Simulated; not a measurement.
**YAs: a single-point run**

Aim: a sound single-point run of YAs. The structure is shown as the input types it.

Computed with an electronic-structure code (density functional or hybrid calculation with the settings of its input, plane waves (as first typed), unless a step's input says otherwise).

8 further runs of the same task are left out: 1 for a known fault of the program, 7 that didn't finish.

## 1. The structure to begin with

The structure is cubic, space group Fm-3m (No. 225). Conventional cell: a = 5.826 Å, b = 5.826 Å, c = 5.826 Å, α = 90.00°, β = 90.00°, γ = 90.00°. Around Y (site symmetry m-3m) lie 6 As at 2.91 Å. As (site symmetry m-3m) is surrounded by 6 Y at 2.91 Å.

Coordinates:

```cif
data_structure
_symmetry_space_group_name_H-M 'P 1'
_symmetry_Int_Tables_number 1
_cell_length_a 4.1193
_cell_length_b 4.1193
_cell_length_c 4.1193
_cell_angle_alpha 60.000
_cell_angle_beta 60.000
_cell_angle_gamma 60.000
_cell_volume 49.43
loop_
_atom_site_label
_atom_site_type_symbol
_atom_site_fract_x
_atom_site_fract_y
_atom_site_fract_z
_atom_site_occupancy
Y1 Y 0.00000 0.00000 0.00000 1
As1 As 0.50000 0.50000 0.50000 1
```

## 2. Running it

Input file input.yaml:

```yaml
crystal:
  lattice:
    - [0.0, 2.9128000805, 2.9128000805]
    - [2.9128000805, 0.0, 2.9128000805]
    - [2.9128000805, 2.9128000805, 0.0]
  atoms:
    - { symbol: "Y", position: [0.0, 0.0, 0.0] }
    - { symbol: As, position: [0.5, 0.5, 0.5] }
kpoints:
  mp_grid: { grid: [6, 6, 6] }
hamiltonian:
  xc: r2scan
scf:
  occupations: { method: fermi_dirac, width: 0.02 }
  n_extra_bands: 4
  max_iter: 87
output:
  forces: true
  stress: true
  eigenvalues: true
basis:
  ecutrho_ratio: 1
```

Command:

```sh
dft run input.yaml --threads 4 --pin off --max-ram 3686MiB --backend cpu --events-out ev --progress --plain --runs-dir out
```

Q: Will this input give a usable result? If not, why, and what should change?

This run ends as converged, with warnings (cutoff below recommended). Its log warns: «basis.ecutrho_ratio = 1 (ecutrho = 500 eV) is below the records' recommended 2000 eV»

In the input, basis.ecutrho_ratio is 1. The density cutoff must be at least four times the energy cutoff of the waves.

The test: delete basis.ecutrho_ratio (the default then holds).

Timing: of two timed runs behind this (inputs of 2 atoms), the shorter took 1.8 s of wall time and the longer 2.1 s, on 4 threads (processor not recorded). Among them: r2SCAN single point, 2.1 s. The program was a development build.
